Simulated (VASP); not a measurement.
# Al2O3 in VASP: settings compared, part 2 of 2

VASP 6.6.1. The steps go on from the part before.

## Step 4: Single point, rev-vdW-DF2

Input file INCAR:

```
SYSTEM = Al2O3
PREC = Accurate
ENCUT = 400
EDIFF = 1E-6
ISMEAR = 0
SIGMA = 0.03
LREAL = Auto
LASPH = .TRUE.
NELM = 60
ALGO = Fast
ISIF = 2
LWAVE = .FALSE.
LCHARG = .FALSE.
GGA = MK
LUSE_VDW = .TRUE.
AGGAC = 0.0
PARAM1 = 0.1234
PARAM2 = 0.711357
ZAB_VDW = -1.8867
NBANDS = 238
ISYM = 0
```

Input file KPOINTS:

```
Automatic mesh
0
G
  1 1 1
  0 0 0
```

Input file POSCAR:

```
Al2O3
1.0
    9.5180000000      0.0000000000      0.0000000000
   -4.7590000000      8.2428297932      0.0000000000
    0.0000000000      0.0000000000     23.6715122133
Al O
32 48
Direct
    0.0000000000      0.0000000000      0.1971000000
    0.3333000000      0.1667000000      0.3800000000
    0.3333000000      0.1667000000      0.2691000000
    0.1667000000      0.3333000000      0.4214000000
    0.0000000000      0.0000000000      0.3686000000
    0.3333000000      0.1667000000      0.1056000000
    0.1667000000      0.3333000000      0.1764000000
    0.1667000000      0.3333000000      0.2882000000
    0.0000000000      0.5000000000      0.1971000000
    0.3333000000      0.6667000000      0.3800000000
    0.3333000000      0.6667000000      0.2691000000
    0.1667000000      0.8333000000      0.4213000000
    0.0000000000      0.5000000000      0.3687000000
    0.3333000000      0.6667000000      0.1056000000
    0.1667000000      0.8333000000      0.1764000000
    0.1667000000      0.8333000000      0.2882000000
    0.5000000000      0.0000000000      0.1971000000
    0.8333000000      0.1667000000      0.3800000000
    0.8333000000      0.1667000000      0.2691000000
    0.6667000000      0.3333000000      0.4214000000
    0.5000000000      0.0000000000      0.3687000000
    0.8333000000      0.1667000000      0.1056000000
    0.6667000000      0.3333000000      0.1764000000
    0.6667000000      0.3333000000      0.2882000000
    0.5000000000      0.5000000000      0.1971000000
    0.8333000000      0.6667000000      0.3800000000
    0.8333000000      0.6667000000      0.2691000000
    0.6667000000      0.8334000000      0.4213000000
    0.5000000000      0.5000000000      0.3687000000
    0.8333000000      0.6667000000      0.1056000000
    0.6667000000      0.8333000000      0.1764000000
    0.6667000000      0.8333000000      0.2882000000
    0.1531000000      0.0000000000      0.1410000000
    0.0000000000      0.1531000000      0.1410000000
    0.3469000000      0.3469000000      0.1410000000
    0.4896000000      0.1673000000      0.3260000000
    0.3327000000      0.3223000000      0.3260000000
    0.1777000000      0.0104000000      0.3260000000
    0.3469000000      0.0086000000      0.4176000000
    0.9915000000      0.3384000000      0.4176000000
    0.1616000000      0.1531000000      0.4176000000
    0.0132000000      0.3340000000      0.2334000000
    0.1660000000      0.1792000000      0.2335000000
    0.3208000000      0.4868000000      0.2334000000
    0.1531000000      0.5000000000      0.1410000000
    0.0000000000      0.6531000000      0.1410000000
    0.3469000000      0.8469000000      0.1410000000
    0.4896000000      0.6674000000      0.3260000000
    0.3327000000      0.8223000000      0.3260000000
    0.1777000000      0.5104000000      0.3260000000
    0.3469000000      0.5086000000      0.4176000000
    0.9914000000      0.8384000000      0.4176000000
    0.1616000000      0.6531000000      0.4176000000
    0.0132000000      0.8340000000      0.2335000000
    0.1660000000      0.6792000000      0.2334000000
    0.3208000000      0.9868000000      0.2334000000
    0.6531000000      0.0000000000      0.1410000000
    0.5000000000      0.1531000000      0.1410000000
    0.8469000000      0.3469000000      0.1410000000
    0.9896000000      0.1673000000      0.3260000000
    0.8327000000      0.3223000000      0.3260000000
    0.6777000000      0.0103000000      0.3260000000
    0.8470000000      0.0086000000      0.4176000000
    0.4915000000      0.3384000000      0.4176000000
    0.6616000000      0.1531000000      0.4176000000
    0.5132000000      0.3340000000      0.2335000000
    0.6660000000      0.1792000000      0.2335000000
    0.8208000000      0.4868000000      0.2334000000
    0.6531000000      0.5000000000      0.1410000000
    0.5000000000      0.6531000000      0.1410000000
    0.8469000000      0.8469000000      0.1410000000
    0.9896000000      0.6674000000      0.3260000000
    0.8327000000      0.8223000000      0.3260000000
    0.6777000000      0.5104000000      0.3260000000
    0.8469000000      0.5086000000      0.4176000000
    0.4914000000      0.8384000000      0.4176000000
    0.6616000000      0.6531000000      0.4176000000
    0.5132000000      0.8340000000      0.2335000000
    0.6660000000      0.6792000000      0.2335000000
    0.8208000000      0.9868000000      0.2335000000
```

Started as:

```console
cat potpaw_PBE.64/Al/POTCAR potpaw_PBE.64/O/POTCAR > POTCAR
mpirun -np 8 vasp_gam > vasp.out
```

Wall time 5.8 min (8 MPI ranks of Intel Xeon Platinum 8488C (Sapphire Rapids), shared host); peak memory 0.77 GiB.

The run converged. Its results:

```
Free energy            : -481.4474 eV
Largest force          : 6.371 eV/Å
Band gap on the k mesh : 0.43 eV
```

Forces in eV/Å, atoms in the order of the input:
```
Al   0.001 -0.002 -1.911
Al   0.009 -0.001  0.092
Al   0.018 -0.010 -0.031
Al  -0.014  0.016  0.251
Al  -0.002  0.001  0.081
Al   0.007 -0.004  6.371
Al  -0.012  0.009 -0.776
Al  -0.012  0.009 -0.012
Al   0.002 -0.002 -1.928
Al   0.010 -0.007  0.088
Al   0.012 -0.010 -0.037
Al  -0.044  0.024  0.258
Al  -0.004  0.003  0.050
Al   0.005 -0.005  6.371
Al  -0.010  0.006 -0.776
Al  -0.011  0.008 -0.018
Al   0.007 -0.003 -1.915
Al   0.019 -0.007  0.092
Al   0.016 -0.004 -0.032
Al  -0.018  0.023  0.250
Al  -0.005  0.005  0.045
Al   0.007 -0.002  6.371
Al  -0.010  0.007 -0.773
Al  -0.016  0.008 -0.007
Al   0.007 -0.001 -1.915
Al   0.004 -0.001  0.092
Al   0.013 -0.012 -0.031
Al  -0.007  0.001  0.254
Al  -0.002  0.005  0.049
Al   0.008 -0.005  6.371
Al  -0.012  0.006 -0.769
Al  -0.012  0.004 -0.011
O    1.908  0.561 -1.246
O   -1.443  1.370 -1.248
O   -0.465 -1.937 -1.249
O    0.012 -0.007  0.032
O   -0.004  0.016  0.033
O   -0.003 -0.009  0.025
O    0.000  0.010 -0.111
O   -0.015 -0.014 -0.111
O    0.027 -0.016 -0.116
O    0.005 -0.009  0.007
O   -0.007 -0.001 -0.031
O   -0.009  0.001  0.007
O    1.912  0.562 -1.254
O   -1.447  1.376 -1.253
O   -0.464 -1.934 -1.252
O    0.017 -0.018  0.038
O   -0.014  0.013  0.029
O   -0.010 -0.009  0.022
O   -0.002  0.008 -0.109
O    0.016 -0.011 -0.114
O    0.027 -0.020 -0.112
O    0.003  0.007 -0.032
O    0.004  0.008  0.006
O   -0.010  0.000  0.007
O    1.911  0.560 -1.243
O   -1.442  1.376 -1.248
O   -0.468 -1.938 -1.253
O    0.009  0.004  0.023
O    0.000  0.013  0.031
O   -0.017  0.007  0.044
O   -0.015  0.016 -0.116
O   -0.012 -0.015 -0.109
O    0.029 -0.017 -0.109
O    0.004  0.005 -0.032
O   -0.006 -0.001 -0.031
O   -0.009  0.001  0.006
O    1.908  0.561 -1.246
O   -1.441  1.376 -1.248
O   -0.468 -1.933 -1.244
O    0.024 -0.017  0.033
O   -0.007  0.011  0.030
O   -0.005 -0.008  0.028
O    0.001  0.005 -0.109
O    0.002 -0.011 -0.107
O    0.013 -0.002 -0.111
O    0.002  0.006 -0.034
O   -0.007  0.000 -0.034
O    0.004 -0.004 -0.033
```

Levels at points of the mesh, in eV from the valence-band top:
```csv
k point,band 188,band 189,band 190,band 191,band 192,band 193,band 194,band 195,band 196,band 197
"(0.00, 0.00, 0.00)",-0.40,-0.40,-0.40,0.00,0.00,0.43,0.88,0.88,0.88,3.59
```

Caveat: the PAW data sets were made with another functional, which shifts forces and pressure a little.

## Step 5: Overview

```csv
level,gap on the mesh (eV),largest force (eV/Å)
PBE+D3(BJ),0.47,6.54
optB86b-vdW,0.43,6.38
rev-vdW-DF2,0.43,6.37
```

Alike in all rows: task single point; potentials or basis VASP PAW PBE potentials, release 64 (Al, O); no spin polarisation; cell as given; k mesh 1 × 1 × 1; cutoff (eV) 400; smearing gaussian 0.03 eV.

On the cell as given the gap runs from 0.43 eV (rev-vdW-DF2) to 0.47 eV (PBE+D3(BJ)).

Caveats: the PAW data sets were made with another functional, which shifts forces and pressure a little (some runs).

Total energies depend on the potentials used, so only differences within one code and one set of settings carry meaning.
